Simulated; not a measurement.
Method: DFT PBE, scalar-relativistic, plane waves, PAW. Settings: cutoff 420 eV, Γ-centred meshes spaced at most about 0.3 Å⁻¹, and about 0.25 Å⁻¹ or finer for metals (2π included), Gaussian smearing. No spin polarisation.

These are static total energies at zero pressure.

Two forms of TiOsC₄N₄ were relaxed alike.

1.

```cif
data_structure
_symmetry_space_group_name_H-M 'P-43m'
_symmetry_Int_Tables_number 215
_cell_length_a 5.9379
_cell_length_b 5.9379
_cell_length_c 5.9379
_cell_angle_alpha 90.000
_cell_angle_beta 90.000
_cell_angle_gamma 90.000
_cell_volume 209.36
loop_
_atom_site_label
_atom_site_type_symbol
_atom_site_symmetry_multiplicity
_atom_site_Wyckoff_symbol
_atom_site_fract_x
_atom_site_fract_y
_atom_site_fract_z
_atom_site_occupancy
Ti1 Ti 1 a 0.00000 0.00000 0.00000 1
Os1 Os 1 b 0.50000 0.50000 0.50000 1
C1 C 4 e 0.19867 0.19867 0.19867 1
N1 N 4 e 0.31514 0.31514 0.31514 1
```

2.

```cif
data_structure
_symmetry_space_group_name_H-M 'P-43m'
_symmetry_Int_Tables_number 215
_cell_length_a 5.8169
_cell_length_b 5.8169
_cell_length_c 5.8169
_cell_angle_alpha 90.000
_cell_angle_beta 90.000
_cell_angle_gamma 90.000
_cell_volume 196.82
loop_
_atom_site_label
_atom_site_type_symbol
_atom_site_symmetry_multiplicity
_atom_site_Wyckoff_symbol
_atom_site_fract_x
_atom_site_fract_y
_atom_site_fract_z
_atom_site_occupancy
Ti1 Ti 1 b 0.50000 0.50000 0.50000 1
Os1 Os 1 a 0.00000 0.00000 0.00000 1
C1 C 4 e 0.18947 0.18947 0.18947 1
N1 N 4 e 0.30910 0.30910 0.30910 1
```

Question: Which placement of the atoms is lower in energy, and by how much?

Answer: Cell 2 is lower, by 0.41 eV/atom. The two share one framework of sites and differ in which element sits where. Cell 1 has space group P-43m (No. 215), 20.9 Å³/atom and no gap on its mesh; cell 2 has space group P-43m (No. 215), 19.7 Å³/atom and no gap. The shortest distance is 1.20 Å (C–N) in cell 1 and 1.21 Å (C–N) in cell 2. The denser one is the lower, and pressure would at first widen the difference. Even the lower one lies +0.21 eV/atom against the reference forms of the elements (uncorrected), so neither is stable at this level. In cell 1, Ti has 4 C at 2.04 Å; Os is surrounded by 4 N at 1.90 Å; C is surrounded by 1 N at 1.20 Å and 1 Ti at 2.04 Å; N has 1 C at 1.20 Å and 1 Os at 1.90 Å. In cell 2, Ti is surrounded by 4 N at 1.92 Å; Os has 4 C at 1.91 Å; around C lie 1 N at 1.21 Å and 1 Os at 1.91 Å; N is surrounded by 1 C at 1.21 Å and 1 Ti at 1.92 Å. Both come from invented guesses.

Spin–orbit coupling, which can matter for Os, is left out.
